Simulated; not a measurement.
Suppose AlTlCl4 takes space group R-3m (No. 166), with Al on 3b; Tl on 3a; Cl on 6c and 6c. A trial structure of AlTlCl4 was built thus: ordered mixture with vacancies on the cation sites of caesium chloride (occupants of the shared sites, in ratio, Tl: 1, Al: 1, vacant: 2).

Level of theory: DFT PBE, scalar-relativistic, plane waves, PAW. Cutoff 420 eV, Γ-centred mesh, Gaussian smearing, no spin polarisation.

Formation energies are uncorrected and refer to the elements' standard structures at the same level (Cl₂ as a molecule).

Task: Predict the relaxed structure.

Result:

Space group R-3m:H (No. 166). a = 4.967 Å, b = 4.967 Å, c = 22.069 Å, α = 90.00°, β = 90.00°, γ = 120.00°
```json
{"atom": "Al", "site": "3b", "symmetry": "-3m", "x": "0.6667", "y": "0.3333", "z": "0.8333"}
{"atom": "Tl", "site": "3a", "symmetry": "-3m", "x": "0.0000", "y": "0.0000", "z": "0.0000"}
{"atom": "Cl", "site": "6c", "symmetry": "3m", "x": "0.6667", "y": "0.3333", "z": "0.9324"}
{"atom": "Cl", "site": "6c", "symmetry": "3m", "x": "0.3333", "y": "0.6667", "z": "0.8198"}
```

Al has 2 Cl at 2.19 Å and 6 Cl at 2.88 Å; Tl is surrounded by 8 Cl at 3.23–3.38 Å; Cl on its first site has 1 Al at 2.19 Å, 3 Tl at 3.23 Å, 3 Cl at 3.43 Å and 3 Cl at 3.79 Å; Cl on its second site is surrounded by 3 Al at 2.88 Å, 3 Cl at 2.93 Å, 1 Tl at 3.38 Å, 3 Cl at 3.43 Å and 3 Cl at 3.79 Å. Another local minimum with the same sites may exist.

Task: Where does its energy lie, and is it a metal?

Result: The energy over the elements is −1.047 eV/atom and the gap on the 6×6×6 mesh of the 6-atom cell is 2.07 eV. Whether it is stable depends on the other phases of the system, which aren't compared here.

The last run used Gaussian smearing of 0.02 eV. Spin–orbit coupling, which can matter for Tl, is left out. Kohn–Sham gaps at this level usually fall short of measured ones. The missing spin–orbit coupling can work the other way here. Symmetry constrained the relaxation, so the result can be a saddle point.

Wall time of the runs with 6 atoms in the input, where recorded: PBE single point, 12 s; PBE cell relaxation (2 runs), 31 s to 2.2 min each. They ran on one thread of Intel Xeon at 2.5 GHz (Skylake/Cascade Lake). Launch command: `dft run input.yaml --threads 1 --pin off --max-ram 2560MiB --backend cpu --events-out ev --progress --plain --runs-dir out`. The times give a sense of scale, and aren't a controlled comparison. The hosts were shared, so the times are rough. The program was a development build.
